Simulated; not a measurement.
# Pd, diamond: geometry optimisation

These are results of DFT, PBEsol, plane waves (420 eV) with PAW, scalar-relativistic, not measurements. (PAW data from PBE, frozen cores regenerated.)

k-point mesh 10×10×10, Fermi-Dirac smearing 0.05 eV, starting moments 0.50 ×2 μB. Cell and atoms relax.

Starting structure:

```yaml
crystal:
  lattice:
    - [0.0, 2.7082278367, 2.7082278367]
    - [2.7082278367, 0.0, 2.7082278367]
    - [2.7082278367, 2.7082278367, 0.0]
  atoms:
    - { symbol: Pd, position: [0.125, 0.125, 0.125], spin: 0.5 }
    - { symbol: Pd, position: [0.875, 0.875, 0.875], spin: 0.5 }
hamiltonian:
  xc: pbesol
  pseudopotentials:
    kind: paw
    paw:
      Pd: "pseudopotentials/Pd.paw"
basis:
  ecutwfc: 420
  fft_grid_basis: typed
kpoints:
  mp_grid: { grid: [10, 10, 10], shift: [0, 0, 0] }
magnetization:
  spin_polarized: true
scf:
  occupations: { method: fermi_dirac, width: 0.05 }
relax:
  max_steps: 60
  f_tol: 0.01
  cell: {}
output:
  write_density: true
  write_potential: true
  elf: true
  volumetric_format: npy
```

What cell does the relaxation end in?

Fd-3m (spin ignored) with a = 5.687 Å; 22.99 Å³ per atom against 19.86 at the start (15.8 %).

How much energy does the relaxation gain?

154.7 meV per atom.

Path of the relaxation (the plane waves are chosen anew near the end, which can shift the energy a little):

```csv
step,E − E(final) (meV/atom),V (Å³/atom),P (GPa),max force (eV/Å)
0,154.66,19.863,18.41,0.000
1,1.08,22.893,0.30,0.000
2,1.02,22.951,0.08,0.000
3,1.02,22.970,0.00,0.000
4,0.01,22.970,0.09,0.000
5,0.00,22.993,0.00,0.000
6,0.00,22.993,0.00,0.000
```

Which magnetic state does it end in?

ferromagnetic, net 0.47 μB per atom; moments 0.46 ×2 μB.

The PBEsol relaxation behind this (2 atoms in its input) took 17 s (wall time) on 2 threads of Arm Neoverse V1. The host was shared with other jobs. The program was a development build.
